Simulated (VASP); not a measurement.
# Na: A learned difference between two levels of theory

Na, Pnma (no. 62), 16 atoms in the cell. PBE, delta-learned machine-learned force field; PAW potentials Na (PBE set).

Atoms in the training cell: 16; Temperature the field is meant for (K): 240; Target level: denser mesh [6, 5, 5], higher cutoff, PREC=Accurate; Structures for the difference: 30.

## Input

INCAR.step1:
```
PREC = Normal
ENCUT = 200
EDIFF = 1E-6
ISMEAR = 1
SIGMA = 0.25
ALGO = Normal
LREAL = Auto
LASPH = T
NELM = 80
NELMIN = 4
LWAVE = F
LCHARG = F
GGA = PE
KPAR = 4
IBRION = 11
ISIF = 2
NSW = 30
ISYM = 0
```

INCAR.step2, as INCAR.step1 but for:
```
- PREC = Normal
- ENCUT = 200
- LREAL = Auto
+ PREC = Accurate
+ ENCUT = 250
+ LREAL = F
```

INCAR.step3:
```
ML_LMLFF = T
ML_MODE = select
ML_ICRITERIA = 0
ML_CTIFOR = 0.002
LWAVE = F
LCHARG = F
```

INCAR.step4:
```
ML_LMLFF = T
ML_MODE = refit
LWAVE = F
LCHARG = F
```

INCAR.step5:
```
PREC = Normal
ENCUT = 200
EDIFF = 1E-6
ISMEAR = 1
SIGMA = 0.25
ALGO = Normal
LREAL = Auto
LASPH = T
NELM = 80
NELMIN = 4
LWAVE = F
LCHARG = F
GGA = PE
KPAR = 4
IBRION = 11
ISIF = 2
NSW = 8
ISYM = 0
```

INCAR.step6, as INCAR.step5 but for:
```
- PREC = Normal
- ENCUT = 200
- LREAL = Auto
+ PREC = Accurate
+ ENCUT = 250
+ LREAL = F
```

INCAR.step7, as INCAR.step6 but for:
```
- PREC = Accurate
- ENCUT = 250
- LREAL = F
+ PREC = Normal
+ ENCUT = 200
+ LREAL = Auto
+ ML_LMLFF = T
+ ML_MODE = delta
+ ML_OUTPUT_MODE = 1
```

KPOINTS.step1:
```
k-points
0
Gamma
  4 3 3
```

KPOINTS.step2:
```
k-points
0
Gamma
  6 5 5
```

KPOINTS.step3:
```
k-points
0
Gamma
  1 1 1
```

POSCAR.fr.step1:
```
  0.511701031175    0.373850557071    0.672629081255
  0.448104808392    0.894712277762    0.666861881515
  0.949946965537    0.359180379413    0.829418652828
  0.988916979314    0.900387342499    0.836391750586
  0.529180208105    0.134691012764    0.332563087649
  0.524322420865    0.611956264323    0.341627929596
  0.031688857020    0.129679528652    0.176797660895
  0.056563211001    0.625460566338    0.146914851719
  0.342090086408    0.379583710085    0.041320124835
  0.333357681169    0.885829287928    0.071661418983
  0.868868255631    0.399114645462    0.402586806918
  0.841619531205    0.872756994280    0.406552983948
  0.652423808869    0.108902075830    0.962626745590
  0.670913658541    0.652820236235    0.945144546535
  0.175540023846    0.143750281483    0.530780440876
  0.160290129202    0.621092684831    0.582662446083

  0.519288438441    0.359398867902    0.647928467846
  0.466308843232    0.893442068080    0.669288236110
  0.944669936540    0.366183772998    0.817542492666
  0.988280445896    0.934969686142    0.830532957900
  0.540261024806    0.113047933625    0.337685343688
  0.517120663461    0.621741892984    0.331096498373
  0.016736939823    0.154392541532    0.156076092034
  0.081919113959    0.655248518279    0.127529314485
  0.333973277166    0.381885579149    0.023612228659
  0.349220022732    0.919928570936    0.063270204168
  0.849391582200    0.411093422660    0.415899745649
  0.871127212670    0.879366680106    0.423367521972
  0.660990618852    0.119466830701    0.968772805039
  0.655529934188    0.653461341947    0.956989863404
  0.156847449805    0.181975706209    0.544825825238
  0.184597019490    0.627721767006    0.609098084939

  0.546752938088    0.335267764837    0.660884738958
  0.494779462406    0.914876039692    0.667442888276
  0.942167726944    0.390051237807    0.852768055083
  0.995351654867    0.924241677852    0.798780162938
  0.547648207036    0.109235163399    0.331782036349
  0.448201025379    0.638252574218    0.331017475375
  0.013971511382    0.152000365559    0.184935527061
  0.075481649644    0.606301967945    0.112995068928
  0.345164945509    0.341635071695    0.047862361141
  0.322424894375    0.914291724176    0.079709485631
  0.843222153439    0.437344486216    0.380797739276
  0.898137608458    0.846050876914    0.410062053835
  0.666914009134    0.125114883046    0.954391116758
  0.658303932242    0.664902244408    0.985941096990
  0.176337181330    0.185204095845    0.529016256977
  0.186923535373    0.619656560584    0.633832096920

  0.534949319832    0.365239771294    0.655409883949
  0.480708203414    0.887189438727    0.677895156046
  0.929144557366    0.384344341116    0.847718365655
  0.997514049247    0.926155312230    0.809682187917
  0.587816990951    0.104190176013    0.329702016357
  0.453274649419    0.611400472708    0.355922689298
  0.012821740716    0.140860926939    0.192565779921
  0.083955889016    0.607394928981    0.107667072849
  0.349322346961    0.344907856072    0.021802928458
  0.320418726743    0.887132191964    0.066072054659
  0.862340493525    0.442881111967    0.402013634255
  0.898295255834    0.828436818875    0.401674869691
  0.658033433069    0.111477317210    0.948268696276
  0.691355783178    0.697185665480    0.014235126455
  0.174151178025    0.183764210154    0.548179192683
  0.187539230778    0.620308225627    0.643993492933

  0.535412543006    0.383694101524    0.656359220681
  0.480018076854    0.884774112109    0.636242565929
  0.923506317125    0.364373224648    0.830036094489
  0.004441445747    0.929806474279    0.807927652558
  0.601717092189    0.129836460471    0.365229530166
  0.470567969959    0.589920298815    0.324504764199
  0.003782730459    0.133725302246    0.164043011055
  0.075669877585    0.620233366813    0.152487277613
  0.368377649786    0.368833782851    0.019812943291
  0.336156999797    0.900115868720    0.071749503834
  0.859838930909    0.412206213911    0.430285794014
  0.869818098582    0.817128014509    0.428277328927
  0.657456634394    0.077552460299    0.924181288497
  0.671628062827    0.669419087351    0.984694726386
  0.199611773676    0.179830525108    0.555457668170
  0.168776021473    0.604364985600    0.669900100060

  0.518338615556    0.375743293801    0.653588233231
  0.513690214877    0.880415028595    0.628061774200
  0.908088174611    0.377071771193    0.841587008526
  0.016245895969    0.912459696648    0.817495461435
  0.622731519861    0.143960310113    0.356396272815
  0.486084297369    0.595084588167    0.312470690454
  0.004009633077    0.128937386610    0.169676571030
  0.046306414871    0.622984546239    0.141494475945
  0.348954530614    0.352184676533    0.018138158027
  0.327287986670    0.915880752048    0.096610080782
  0.870860253610    0.420884236451    0.405355501335
  0.856178006517    0.823079956803    0.431028394321
  0.659836783903    0.097059148643    0.906968610229
  0.670829391815    0.633412333093    0.923838595078
  0.179698846422    0.162951599796    0.540635755952
  0.170021878824    0.606403250187    0.660150830756

  0.509416947336    0.358751818134    0.629846120796
  0.495565488899    0.858603612806    0.656480882710
  0.949526400589    0.361776924633    0.841177931161
  0.013905828401    0.930751586621    0.832796776857
  0.597868809622    0.142330840779    0.308718846782
  0.490142607624    0.594264260371    0.326404167102
  0.987604816063    0.146603106745    0.149107410922
  0.022628502087    0.670466873513    0.113662823554
  0.321449224395    0.346551567925    0.058555733399
  0.346745407583    0.900734363750    0.147493577362
  0.915492860539    0.443856977374    0.414787438210
  0.868816330317    0.837740537169    0.419917512919
  0.633621467774    0.108338938431    0.909250474175
  0.661985745538    0.655518152670    0.905350837545
  0.158591517816    0.139037929671    0.520367532620
  0.178674836986    0.621309931677    0.641015600476

  0.508356994623    0.386890268043    0.666874598809
 [... further structures ...]
```

POSCAR.fr.step2:
```
  0.511701031175    0.373850557071    0.672629081255
  0.448104808392    0.894712277762    0.666861881515
  0.949946965537    0.359180379413    0.829418652828
  0.988916979314    0.900387342499    0.836391750586
  0.529180208105    0.134691012764    0.332563087649
  0.524322420865    0.611956264323    0.341627929596
  0.031688857020    0.129679528652    0.176797660895
  0.056563211001    0.625460566338    0.146914851719
  0.342090086408    0.379583710085    0.041320124835
  0.333357681169    0.885829287928    0.071661418983
  0.868868255631    0.399114645462    0.402586806918
  0.841619531205    0.872756994280    0.406552983948
  0.652423808869    0.108902075830    0.962626745590
  0.670913658541    0.652820236235    0.945144546535
  0.175540023846    0.143750281483    0.530780440876
  0.160290129202    0.621092684831    0.582662446083

  0.519288438441    0.359398867902    0.647928467846
  0.466308843232    0.893442068080    0.669288236110
  0.944669936540    0.366183772998    0.817542492666
  0.988280445896    0.934969686142    0.830532957900
  0.540261024806    0.113047933625    0.337685343688
  0.517120663461    0.621741892984    0.331096498373
  0.016736939823    0.154392541532    0.156076092034
  0.081919113959    0.655248518279    0.127529314485
  0.333973277166    0.381885579149    0.023612228659
  0.349220022732    0.919928570936    0.063270204168
  0.849391582200    0.411093422660    0.415899745649
  0.871127212670    0.879366680106    0.423367521972
  0.660990618852    0.119466830701    0.968772805039
  0.655529934188    0.653461341947    0.956989863404
  0.156847449805    0.181975706209    0.544825825238
  0.184597019490    0.627721767006    0.609098084939

  0.546752938088    0.335267764837    0.660884738958
  0.494779462406    0.914876039692    0.667442888276
  0.942167726944    0.390051237807    0.852768055083
  0.995351654867    0.924241677852    0.798780162938
  0.547648207036    0.109235163399    0.331782036349
  0.448201025379    0.638252574218    0.331017475375
  0.013971511382    0.152000365559    0.184935527061
  0.075481649644    0.606301967945    0.112995068928
  0.345164945509    0.341635071695    0.047862361141
  0.322424894375    0.914291724176    0.079709485631
  0.843222153439    0.437344486216    0.380797739276
  0.898137608458    0.846050876914    0.410062053835
  0.666914009134    0.125114883046    0.954391116758
  0.658303932242    0.664902244408    0.985941096990
  0.176337181330    0.185204095845    0.529016256977
  0.186923535373    0.619656560584    0.633832096920

  0.534949319832    0.365239771294    0.655409883949
  0.480708203414    0.887189438727    0.677895156046
  0.929144557366    0.384344341116    0.847718365655
  0.997514049247    0.926155312230    0.809682187917
  0.587816990951    0.104190176013    0.329702016357
  0.453274649419    0.611400472708    0.355922689298
  0.012821740716    0.140860926939    0.192565779921
  0.083955889016    0.607394928981    0.107667072849
  0.349322346961    0.344907856072    0.021802928458
  0.320418726743    0.887132191964    0.066072054659
  0.862340493525    0.442881111967    0.402013634255
  0.898295255834    0.828436818875    0.401674869691
  0.658033433069    0.111477317210    0.948268696276
  0.691355783178    0.697185665480    0.014235126455
  0.174151178025    0.183764210154    0.548179192683
  0.187539230778    0.620308225627    0.643993492933

  0.535412543006    0.383694101524    0.656359220681
  0.480018076854    0.884774112109    0.636242565929
  0.923506317125    0.364373224648    0.830036094489
  0.004441445747    0.929806474279    0.807927652558
  0.601717092189    0.129836460471    0.365229530166
  0.470567969959    0.589920298815    0.324504764199
  0.003782730459    0.133725302246    0.164043011055
  0.075669877585    0.620233366813    0.152487277613
  0.368377649786    0.368833782851    0.019812943291
  0.336156999797    0.900115868720    0.071749503834
  0.859838930909    0.412206213911    0.430285794014
  0.869818098582    0.817128014509    0.428277328927
  0.657456634394    0.077552460299    0.924181288497
  0.671628062827    0.669419087351    0.984694726386
  0.199611773676    0.179830525108    0.555457668170
  0.168776021473    0.604364985600    0.669900100060

  0.518338615556    0.375743293801    0.653588233231
  0.513690214877    0.880415028595    0.628061774200
  0.908088174611    0.377071771193    0.841587008526
  0.016245895969    0.912459696648    0.817495461435
  0.622731519861    0.143960310113    0.356396272815
  0.486084297369    0.595084588167    0.312470690454
  0.004009633077    0.128937386610    0.169676571030
  0.046306414871    0.622984546239    0.141494475945
  0.348954530614    0.352184676533    0.018138158027
  0.327287986670    0.915880752048    0.096610080782
  0.870860253610    0.420884236451    0.405355501335
  0.856178006517    0.823079956803    0.431028394321
  0.659836783903    0.097059148643    0.906968610229
  0.670829391815    0.633412333093    0.923838595078
  0.179698846422    0.162951599796    0.540635755952
  0.170021878824    0.606403250187    0.660150830756

  0.509416947336    0.358751818134    0.629846120796
  0.495565488899    0.858603612806    0.656480882710
  0.949526400589    0.361776924633    0.841177931161
  0.013905828401    0.930751586621    0.832796776857
  0.597868809622    0.142330840779    0.308718846782
  0.490142607624    0.594264260371    0.326404167102
  0.987604816063    0.146603106745    0.149107410922
  0.022628502087    0.670466873513    0.113662823554
  0.321449224395    0.346551567925    0.058555733399
  0.346745407583    0.900734363750    0.147493577362
  0.915492860539    0.443856977374    0.414787438210
  0.868816330317    0.837740537169    0.419917512919
  0.633621467774    0.108338938431    0.909250474175
  0.661985745538    0.655518152670    0.905350837545
  0.158591517816    0.139037929671    0.520367532620
  0.178674836986    0.621309931677    0.641015600476

  0.508356994623    0.386890268043    0.666874598809
 [... further structures ...]
```

POSCAR.step1:
```
Na
1.0
    8.097230000000      0.000000000000      0.000000000000
    0.000000000000      9.057496000000      0.000000000000
    0.000000000000      0.000000000000      8.682314000000
Na
16
Direct
    0.489712684629      0.381016502044      0.677386075849
    0.478525528736      0.883664963408      0.674875539331
    0.977519900457      0.367928405161      0.834978379216
    0.009772746032      0.886645518900      0.813429466923
    0.517438924830      0.138025468579      0.324985398389
    0.525678342518      0.617244914888      0.347192060433
    0.021237356002      0.118900579191      0.145392357190
    0.027382933835      0.623467956359      0.158944308846
    0.348465349366      0.370979575541      0.063158001324
    0.343714674698      0.867713445171      0.085404222481
    0.822129365751      0.380451387046      0.411209014889
    0.826896795609      0.857640828654      0.415919963481
    0.648138252180      0.102455522258      0.925016156896
    0.658260508660      0.634728495845      0.925440808235
    0.159918102118      0.118346376764      0.576126839168
    0.143181799917      0.620740535979      0.581220254516
```

POSCAR.step3:
```
Na
1.0
    8.0972300000      0.0000000000      0.0000000000
    0.0000000000      9.0574960000      0.0000000000
    0.0000000000      0.0000000000      8.6823140000
Na
16
Direct
    0.4789970000      0.3750000000      0.6661460000
    0.4789970000      0.8750000000      0.6661460000
    0.9789970000      0.3750000000      0.8338540000
    0.9789970000      0.8750000000      0.8338540000
    0.5210030000      0.1250000000      0.3338540000
    0.5210030000      0.6250000000      0.3338540000
    0.0210030000      0.1250000000      0.1661460000
    0.0210030000      0.6250000000      0.1661460000
    0.3439290000      0.3750000000      0.0797560000
    0.3439290000      0.8750000000      0.0797560000
    0.8439290000      0.3750000000      0.4202440000
    0.8439290000      0.8750000000      0.4202440000
    0.6560710000      0.1250000000      0.9202440000
    0.6560710000      0.6250000000      0.9202440000
    0.1560710000      0.1250000000      0.5797560000
    0.1560710000      0.6250000000      0.5797560000
```

4 further input files aren't shown.

Commands (each step's output is kept before the next begins):
```
cat potpaw_PBE.64/Na/POTCAR > POTCAR
# POSCAR.fr: 29 further structures after the one in POSCAR, taken evenly from ML_AB
cp INCAR.step1 INCAR
cp KPOINTS.step1 KPOINTS
cp POSCAR.step1 POSCAR
mpirun -np 4 vasp_std < POSCAR.fr > vasp.out
# POSCAR.fr: 29 further structures after the one in POSCAR, taken evenly from ML_AB
cp INCAR.step2 INCAR
cp KPOINTS.step2 KPOINTS
mpirun -np 4 vasp_std < POSCAR.fr > vasp.out
# ML_AB written from the two interactive runs: energies, forces and stresses of the target level less those of the base level
cp INCAR.step3 INCAR
cp KPOINTS.step3 KPOINTS
cp POSCAR.step3 POSCAR
mpirun -np 4 vasp_gam > vasp.out
cp ML_ABN ML_AB
cp INCAR.step4 INCAR
mpirun -np 4 vasp_gam > vasp.out
# POSCAR.test: 7 further structures after the one in POSCAR, taken evenly from XDATCAR of a force-field run
cp INCAR.step5 INCAR
cp KPOINTS.step1 KPOINTS
cp POSCAR.step5 POSCAR
mpirun -np 4 vasp_std < POSCAR.test > vasp.out
# POSCAR.test: 7 further structures after the one in POSCAR, taken evenly from XDATCAR of a force-field run
cp INCAR.step6 INCAR
cp KPOINTS.step2 KPOINTS
mpirun -np 4 vasp_std < POSCAR.test > vasp.out
cp ML_FFN ML_FF
# POSCAR.test: 7 further structures after the one in POSCAR, taken evenly from XDATCAR of a force-field run
cp INCAR.step7 INCAR
cp KPOINTS.step1 KPOINTS
mpirun -np 4 vasp_std < POSCAR.test > vasp.out
```

## Result

- Force error with the learned difference (meV/Å): 9.1
- Force error of the base level alone (meV/Å): 4.3
- Time for a frame with the difference (s): 9.4
- Time for a frame at the target level (s): 75.9

Errors against the target level:

|  | Energy spread (meV/atom) | Forces (meV/Å) | Stress (kbar) |
|---|---|---|---|
| Base level alone | 0.13 | 4.3 | 0.61 |
| Base level and learned difference | 0.86 | 9.1 | 1.29 |

Steps 1 and 2 compute the same structures at the two levels, 3 and 4 learn the difference, 5 and 6 compute the test frames at both, and step 7 adds the learned difference to the base level.

VASP 6.6.1 took 2444 s on 4 cores (AMD EPYC 7R13 (Zen 3)), a shared host.
